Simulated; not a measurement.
A plane-wave DFT run (scalar-relativistic PAW potentials unless the input names others): input and command.

```yaml
crystal:
  lattice:
    - [4.7921343586, 0.0, 0.0]
    - [0.0, 4.7921343586, 0.0]
    - [0.0, 0.0, 4.7921343586]
  atoms:
    - { symbol: Ta, position: [0.0, 0.0, 0.0] }
    - { symbol: S, position: [0.5, 0.0, 0.0] }
    - { symbol: S, position: [0.0, 0.5, 0.0] }
    - { symbol: S, position: [0.0, 0.0, 0.5] }
basis:
  ecutwfc: 420
  ecutrho_ratio: 1
kpoints:
  mp_grid: { grid: [10, 10, 10] }
hamiltonian:
  xc: pbe
scf:
  occupations: { method: gaussian, width: 0.1 }
  max_iter: 50
output:
  forces: true
  eigenvalues: true
  stress: true
```

```bash
dft run input.yaml --threads 1 --pin off --max-ram 2560MiB --backend cpu --events-out ev --progress --plain --runs-dir out
```

Abridged log:
```
Pseudopotentials: kind: paw
Pseudopotential: Ta, paw, valence charge 13, recommended cutoff 420 eV (normal)
Pseudopotential: S, paw, valence charge 6, recommended cutoff 420 eV (normal)
Functional definition: PBE
Crystal: 4 atoms, lattice volume = 110.049 Å³
Basis set: ecut = 420 eV, 2109 PW (Γ), exchange–correlation on 60×60×60 points (8 copies of the dense FFT grid, shifted against one another)
Bands: 20, of which v1, the nominal top of the filled ones, is band 16 counted from 1 (15 counted from 0)
Symmetry: 48 space group operations
Space group: Pm-3m (ITA 221), of the structure as read, at distance tolerance 4.8e-5 Å
k-points: 56 of 1000
Initial density: superposition of atomic densities (neutral atoms: chi_scale 0, normalization atom), corrected by the library's trained network
Initial wavefunctions: pseudopotential atomic-orbital guess
Functional: x = pbe(κ = 0.804, μ = 0.21951497), c = pbe(β = 0.06672455)
SCF iter   1: F=—  HF=-12640.429444 eV  |F-HF|=—  |Δ(HF+E_count)|=         —  Δρ=4.21e-3  dr2=3.63e-2  ethr=1.77e-3  ⟨swp⟩=5.7  Hψ=5763  notcnv=0
SCF iter   2: F=—  HF=-12640.450209 eV  |F-HF|=—  |Δ(HF+E_count)|=   2.08e-2  Δρ=6.67e-3  dr2=1.21e-1  ethr=1.17e-4  ⟨swp⟩=2.9  Hψ=2720  notcnv=0  defer=6
SCF iter   3: F=—  HF=-12640.428683 eV  |F-HF|=—  |Δ(HF+E_count)|=   2.15e-2  Δρ=6.17e-4  dr2=8.64e-4  ethr=1.17e-4  ⟨swp⟩=2.3  Hψ=2084  notcnv=0  defer=6
SCF iter   4: F=—  HF=-12640.428604 eV  |F-HF|=—  |Δ(HF+E_count)|=   7.91e-5  Δρ=5.66e-5  dr2=4.49e-6  ethr=2.79e-6  ⟨swp⟩=2.5  Hψ=1585  notcnv=0  defer=6
SCF iter   5: F=—  HF=-12640.429362 eV  |F-HF|=—  |Δ(HF+E_count)|=   7.58e-4  Δρ=3.49e-5  dr2=9.21e-7  ethr=1.45e-8  ⟨swp⟩=3.3  Hψ=2463  notcnv=0  defer=6
SCF iter   6: F=—  HF=-12640.429362 eV  |F-HF|=—  |Δ(HF+E_count)|=   4.43e-7  Δρ=1.20e-5  dr2=1.15e-7  ethr=2.97e-9  ⟨swp⟩=2.9  Hψ=1929  notcnv=0  defer=6
SCF iter   7: F=-12640.429362 eV  HF=-12640.429362 eV  |F-HF|=3.87e-10  |Δ(HF+E_count)|=   4.76e-8  Δρ=3.36e-6  dr2=7.92e-9  ethr=3.23e-10  ⟨swp⟩=5.8  Hψ=4490  notcnv=0
SCF 1 converged in 7 iterations: F = -12640.429362 eV  dr2 = 7.92e-9
SCF converged after 7 iterations
Free energy (F): -12640.429362 eV
Harris-Foulkes:  -12640.429362 eV  (|F-HF|=3.87e-10)
Internal energy: -12640.411686 eV  (E = F + TS)
E sigma→0 (E₀):  -12640.420524 eV
Entropy (-TS):   -0.017677 eV (-4.419 meV/atom)
Fermi energy:    4.180703 eV
--- Forces (eV/Å), atoms counted from 1 ---
  atom   1  Ta     0.00000000     0.00000000     0.00000000
  atom   2  S      0.00000000     0.00000000     0.00000000
  atom   3  S      0.00000000     0.00000000     0.00000000
  atom   4  S      0.00000000     0.00000000     0.00000000
--- Stress (GPa, compression-positive) ---
        2.423701       0.000000       0.000000
        0.000000       2.423701       0.000000
        0.000000       0.000000       2.423701
  P = ⅓ Tr σ = 2.4237 GPa (24.237 kbar)
```

Q: Find the fault.

A: The fault is a density cutoff too low for products of the waves, which reach up to 4 times the waves' cutoff (basis.ecutrho_ratio: not typed → 1, the first being the value of the sound run). Setting it back cures it. The log, from which this was withheld above, says: «Warning: basis.ecutrho_ratio = 1 (ecutrho = 420 eV) is below the records' recommended 1680 eV» «settings of this run that can trade accuracy for cost: basis.ecutrho_ratio < 4. Do not mix this run's numbers with those of runs without the same settings; the input reference describes each key» The run converged all the same, with an energy at zero smearing 79.66 meV/atom below the reference's, pressure 2.42 GPa, largest force 0.000 eV/Å, no gap on the mesh, so convergence alone doesn't show that an input is right. A reference run on usual settings, whose relaxation ended at this geometry, converged, and the end of its own relaxation has pressure -0.01 GPa, largest force 0.000 eV/Å, no gap on the mesh.

It took 9.4 s on 1 thread of Arm Neoverse V2, with other jobs on the host, peak memory 0.39 GiB.